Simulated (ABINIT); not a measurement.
# CuO (Pm-3m) in ABINIT: reference runs

Aim: a first look at CuO with PBE, on the cell as given and on a disturbed one.

Program: ABINIT 10.8.3 (patched build). These are calculated values, not measurements. Logs are shortened: lines on timing, memory, paths and dates and some standing lists are left out, and cuts for length are marked. The log counts tension as positive stress, the text compression.

## (1) Starting point

Symmetry: Pm-3m, No. 221, cubic system. Conventional cell: a = 2.553 Å, b = 2.553 Å, c = 2.553 Å, α = 90.00°, β = 90.00°, γ = 90.00°. Around Cu (site symmetry m-3m) lie 8 O at 2.21 Å. Around O (site symmetry m-3m) lie 8 Cu at 2.21 Å.

Measurements of this composition are mostly on another form, of space group No. 15.

## (2) Single point, PBE

File run.abi:

```
# Pseudopotentials
pp_dirpath "./"
pseudos "Cu.GGA_PBE-JTH.xml, O.GGA_PBE-JTH.xml"

# Structure
structure "poscar:POSCAR"
natom 2

# Plane-wave basis
ecut 26.0
pawecutdg 48.0
pawxcdev 0

# k points
kptopt 1
ngkpt 10 10 10
nshiftk 1
shiftk 0.0 0.0 0.0

# Exchange and correlation
ixc 11

# Bands and occupations
nband 17
occopt 3
tsmear 0.00183747

# SCF cycle
nstep 100
tolvrs 1.0e-9

# Output
iomode 3
prtwf 0
prtden 0
prteig 0
prtebands 0
enunit 2
```

File POSCAR:

```
CuO
1.0
    2.5525506100      0.0000000000      0.0000000000
    0.0000000000      2.5525506100      0.0000000000
    0.0000000000      0.0000000000      2.5525506100
Cu O
1 1
Direct
    0.0000000000      0.0000000000      0.0000000000  Cu
    0.5000000000      0.5000000000      0.5000000000  O
```

Potentials or basis: JTH PAW PBE v2.0.

On the command line:

```console
$ mpirun --bind-to none -np 4 abinit run.abi > log 2>&1
```

run.abo:

```text
.Version 10.8.3 of ABINIT
 Symmetries : space group Pm -3 m (#221); Bravais cP (primitive cubic)
================================================================================
 Values of the parameters that define the memory need of the present run
     intxc =       0    ionmov =       0      iscf =      17    lmnmax =      18
     lnmax =       6     mgfft =      24  mpssoang =       3    mqgrid =    3001
     natom =       2  nloc_mem =       2    nspden =       1   nspinor =       1
    nsppol =       1      nsym =      48    n1xccc =       1    ntypat =       2
    occopt =       3   xclevel =       2
       mpw =         731          nfft =       13824          nkpt =          56
Pmy_natom=         1
 PAW method is used; the additional fine FFT grid is defined by:
   mgfftf=        32    nfftf =     32768
================================================================================
================================================================================

--------------------------------------------------------------------------------
------------- Echo of variables that govern the present computation ------------
--------------------------------------------------------------------------------
 -outvars: echo values of preprocessed input variables --------
            acell      1.0000000000E+00  1.0000000000E+00  1.0000000000E+00 Bohr
              amu      6.35460000E+01  1.59994000E+01
             ecut      2.60000000E+01 Hartree
           enunit           2
                       outvar_i_n : Printing only first  50 k-points.
              ixc          11
                       outvar_i_n : Printing only first  50 k-points.
         kptrlatt       10    0    0      0   10    0      0    0   10
          kptrlen      4.82362158E+01
            natom           2
            nband          17
            ngfft          24      24      24
          ngfftdg          32      32      32
             nkpt          56
            nstep         100
             nsym          48
           ntypat           2
                       prtocc : prtvol=0, do not print more k-points.
           occopt           3
        pawecutdg      4.80000000E+01 Hartree
         pawxcdev           0
           prtden           0
        prtebands           0
           prteig           0
            prtwf           0
            rprim      4.8236215754E+00  0.0000000000E+00  0.0000000000E+00
                       0.0000000000E+00  4.8236215754E+00  0.0000000000E+00
                       0.0000000000E+00  0.0000000000E+00  4.8236215754E+00
          spgroup         221
           tolvrs      1.00000000E-09
           tsmear      1.83747000E-03 Hartree
            typat      1  2
           useylm           1
                       outvars : Printing only first  50 k-points.
           xangst      0.0000000000E+00  0.0000000000E+00  0.0000000000E+00
                       1.2762753050E+00  1.2762753050E+00  1.2762753050E+00
            xcart      0.0000000000E+00  0.0000000000E+00  0.0000000000E+00
                       2.4118107877E+00  2.4118107877E+00  2.4118107877E+00
             xred      0.0000000000E+00  0.0000000000E+00  0.0000000000E+00
                       5.0000000000E-01  5.0000000000E-01  5.0000000000E-01
            znucl       29.00000    8.00000

================================================================================

 chkinp: Checking input parameters for consistency.

================================================================================
== DATASET  1 ==================================================================

--- !DatasetInfo
iteration_state: {dtset: 1, }
dimensions: {natom: 2, nkpt: 56, mband: 17, nsppol: 1, nspinor: 1, nspden: 1, mpw: 731, }
cutoff_energies: {ecut:  26.0, pawecutdg:  48.0, }
electrons: {nelect:   2.50000000E+01, charge:   0.00000000E+00, occopt:   3.00000000E+00, tsmear:   1.83747000E-03, }
meta: {optdriver: 0, ionmov: 0, optcell: 0, iscf: 17, paral_kgb: 0, }
...

 Exchange-correlation functional for the present dataset will be:
  GGA: Perdew-Burke-Ernzerhof functional - ixc=11
  J.P.Perdew, K.Burke, M.Ernzerhof, PRL 77, 3865 (1996)

 Real(R)+Recip(G) space primitive vectors, cartesian coordinates (Bohr,Bohr^-1):
 R(1)=  4.8236216  0.0000000  0.0000000  G(1)=  0.2073131  0.0000000  0.0000000
 R(2)=  0.0000000  4.8236216  0.0000000  G(2)=  0.0000000  0.2073131  0.0000000
 R(3)=  0.0000000  0.0000000  4.8236216  G(3)=  0.0000000  0.0000000  0.2073131
 Unit cell volume ucvol=  1.1223277E+02 bohr^3
 Angles (23,13,12)=  9.00000000E+01  9.00000000E+01  9.00000000E+01 degrees

 Coarse grid specifications (used for wave-functions):

 getcut: wavevector=  0.0000  0.0000  0.0000  ngfft=  24  24  24
         ecut(hartree)=     26.000   => boxcut(ratio)=   2.16764

 Fine grid specifications (used for densities):

[... 64 lines left out ...]
comment   : Summary of ground state results
lattice_vectors:
- [  4.8236216,   0.0000000,   0.0000000, ]
- [  0.0000000,   4.8236216,   0.0000000, ]
- [  0.0000000,   0.0000000,   4.8236216, ]
lattice_lengths: [   4.82362,    4.82362,    4.82362, ]
lattice_angles: [ 90.000,  90.000,  90.000, ] # degrees, (23, 13, 12)
lattice_volume:   1.1223277E+02
convergence: {deltae:  1.990E-12, res2:  6.685E-10, residm:  7.857E-05, diffor: null, }
etotal    :  -2.14027638E+02
entropy   :   0.00000000E+00
fermie    :   2.81786597E-01
cartesian_stress_tensor: # hartree/bohr^3
- [ -6.97720477E-04,   0.00000000E+00,   0.00000000E+00, ]
- [  0.00000000E+00,  -6.97720477E-04,   0.00000000E+00, ]
- [  0.00000000E+00,   0.00000000E+00,  -6.97720477E-04, ]
pressure_GPa:   2.0528E+01
xred      :
- [  0.0000E+00,   0.0000E+00,   0.0000E+00, Cu]
- [  5.0000E-01,   5.0000E-01,   5.0000E-01,  O]
cartesian_forces: # hartree/bohr
- [ -0.00000000E+00,  -0.00000000E+00,  -0.00000000E+00, ]
- [ -0.00000000E+00,  -0.00000000E+00,  -0.00000000E+00, ]
force_length_stats: {min:   0.00000000E+00, max:   0.00000000E+00, mean:   0.00000000E+00, }
...

 Integrated electronic density in atomic spheres:
 ------------------------------------------------
 Atom  Sphere_radius  Integrated_density
    1        2.00090         17.28539282
    2        1.41465          4.46174558

================================================================================

 ----iterations are completed or convergence reached----

 Mean square residual over all n,k,spin=   10.281E-08; max=  78.573E-06
 reduced coordinates (array xred) for    2 atoms
       0.000000000000      0.000000000000      0.000000000000
       0.500000000000      0.500000000000      0.500000000000
 rms dE/dt=  0.0000E+00; max dE/dt=  0.0000E+00; dE/dt below (all hartree)
    1       0.000000000000      0.000000000000      0.000000000000
    2       0.000000000000      0.000000000000      0.000000000000

 cartesian coordinates (angstrom) at end:
    1      0.00000000000000     0.00000000000000     0.00000000000000
    2      1.27627530500000     1.27627530500000     1.27627530500000

 cartesian forces (hartree/bohr) at end:
    1     -0.00000000000000    -0.00000000000000    -0.00000000000000
    2     -0.00000000000000    -0.00000000000000    -0.00000000000000
 frms,max,avg= 0.0000000E+00 0.0000000E+00   0.000E+00  0.000E+00  0.000E+00 h/b

 cartesian forces (eV/Angstrom) at end:
    1     -0.00000000000000    -0.00000000000000    -0.00000000000000
    2     -0.00000000000000    -0.00000000000000    -0.00000000000000
 frms,max,avg= 0.0000000E+00 0.0000000E+00   0.000E+00  0.000E+00  0.000E+00 e/A
 length scales=  1.000000000000  1.000000000000  1.000000000000 bohr
              =  0.529177210544  0.529177210544  0.529177210544 angstroms
 Fermi (or HOMO) energy (hartree) =   0.28179   Average Vxc (hartree)=  -0.46960
 Eigenvalues (hartree) for nkpt=  56  k points:
 kpt#   1, nband= 17, wtk=  0.00100, kpt=  0.0000  0.0000  0.0000 (reduced coord)
  -3.84628   -2.27927   -2.27927   -2.27927   -0.45926    0.14628    0.14628    0.20347
   0.20347    0.20347    0.21823    0.21823    0.21823    0.32660    0.87475    0.87475
   1.05158
      occupation numbers for kpt#   1
   2.00000    2.00000    2.00000    2.00000    2.00000    2.00000    2.00000    2.00000
   2.00000    2.00000    2.00000    2.00000    2.00000    0.00000    0.00000    0.00000
   0.00000
 prteigrs : prtvol=0 or 1, do not print more k-points.

 Fermi (or HOMO) energy (eV) =   7.66780   Average Vxc (eV)= -12.77853
 Eigenvalues (   eV  ) for nkpt=  56  k points:
 kpt#   1, nband= 17, wtk=  0.00100, kpt=  0.0000  0.0000  0.0000 (reduced coord)
-104.66252  -62.02201  -62.02201  -62.02201  -12.49700    3.98057    3.98057    5.53668
   5.53668    5.53668    5.93846    5.93846    5.93846    8.88721   23.80306   23.80306
  28.61502
 prteigrs : prtvol=0 or 1, do not print more k-points.

--- !EnergyTerms
iteration_state     : {dtset: 1, }
comment             : Components of total free energy in Hartree
kinetic             :  1.85393904750028E+01
hartree             :  4.43493096215194E+01
xc                  : -5.67092634440892E+00
Ewald energy        : -1.35712190524246E+02
psp_core            :  9.31178009970598E+00
local_psp           : -1.13825001235255E+02
PAW spherical_terms : -3.10191871622661E+01
internal            : -2.14026825069948E+02
'-kT*entropy'       : -8.17927388150866E-04
total_energy        : -2.14027642997336E+02
total_energy_eV     : -5.82398886091744E+03
...

--- !EnergyTermsDC
iteration_state     : {dtset: 1, }
comment             : '"Double-counting" decomposition of free energy'
band_energy         : -1.96231327578642E+01
Ewald energy        : -1.35712190524246E+02
psp_core            :  9.31178009970598E+00
xc_dc               : -4.26719216398215E+01
PAW spherical_terms : -2.53313548446666E+01
internal            : -2.14026819666892E+02
'-kT*entropy'       : -8.17927388150866E-04
total_energy_dc     : -2.14027637594281E+02
total_energy_dc_eV  : -5.82398871389281E+03
...

--- !EnergyTermsWithPAWCore
iteration_state     : {dtset: 1, }
comment             : 'Components of total free energy, including PAW core contributions'
Total energy        : -1.73016293998502E+03
Total energy DC     : -1.73016293458196E+03
Total energy (eV)   : -4.70801320284143E+04
Total energy DC (eV): -4.70801318813897E+04
...

 Cartesian components of stress tensor (hartree/bohr^3)
  sigma(1 1)= -6.97720477E-04  sigma(3 2)=  0.00000000E+00
  sigma(2 2)= -6.97720477E-04  sigma(3 1)=  0.00000000E+00
  sigma(3 3)= -6.97720477E-04  sigma(2 1)=  0.00000000E+00

-Cartesian components of stress tensor (GPa)         [Pressure=  2.0528E+01 GPa]
- sigma(1 1)= -2.05276452E+01  sigma(3 2)=  0.00000000E+00
- sigma(2 2)= -2.05276452E+01  sigma(3 1)=  0.00000000E+00
- sigma(3 3)= -2.05276452E+01  sigma(2 1)=  0.00000000E+00

== END DATASET(S) ==============================================================
================================================================================

 -outvars: echo values of variables after computation  --------
            acell      1.0000000000E+00  1.0000000000E+00  1.0000000000E+00 Bohr
           etotal     -2.1402763759E+02
            fcart     -0.0000000000E+00 -0.0000000000E+00 -0.0000000000E+00
                      -0.0000000000E+00 -0.0000000000E+00 -0.0000000000E+00
            rprim      4.8236215754E+00  0.0000000000E+00  0.0000000000E+00
                       0.0000000000E+00  4.8236215754E+00  0.0000000000E+00
                       0.0000000000E+00  0.0000000000E+00  4.8236215754E+00
           strten     -6.9772047723E-04 -6.9772047723E-04 -6.9772047723E-04
                       0.0000000000E+00  0.0000000000E+00  0.0000000000E+00
           xangst      0.0000000000E+00  0.0000000000E+00  0.0000000000E+00
                       1.2762753050E+00  1.2762753050E+00  1.2762753050E+00
             xred      0.0000000000E+00  0.0000000000E+00  0.0000000000E+00
                       5.0000000000E-01  5.0000000000E-01  5.0000000000E-01
 Calculation completed.
```

Run time: 12 s. Hardware: 4 MPI ranks of Arm Neoverse V1, shared host; peak memory 0.36 GiB.

What came out:

* Free energy: -5823.9887 eV
* Pressure: 20.5 GPa
* Band gap on the k mesh: none (metal or under the smearing width)
* Valence electrons inside the program's atomic spheres: Cu 17.29; O 4.46

Caveat: so large a pressure means that the cell lies far from this level's equilibrium, or that cutoff or potentials fall short; an odd number of electrons without spin polarisation forces a metal; a magnetic or distorted state may lie lower; the run has no spin polarisation; semilocal functionals often make such compounds metallic where correlation or magnetic order opens a gap, which also shifts bond lengths. With open d or f shells a metallic result of PBE can be an artefact of self-interaction; +U or a hybrid may open a gap.

[end of part 1 of 2]
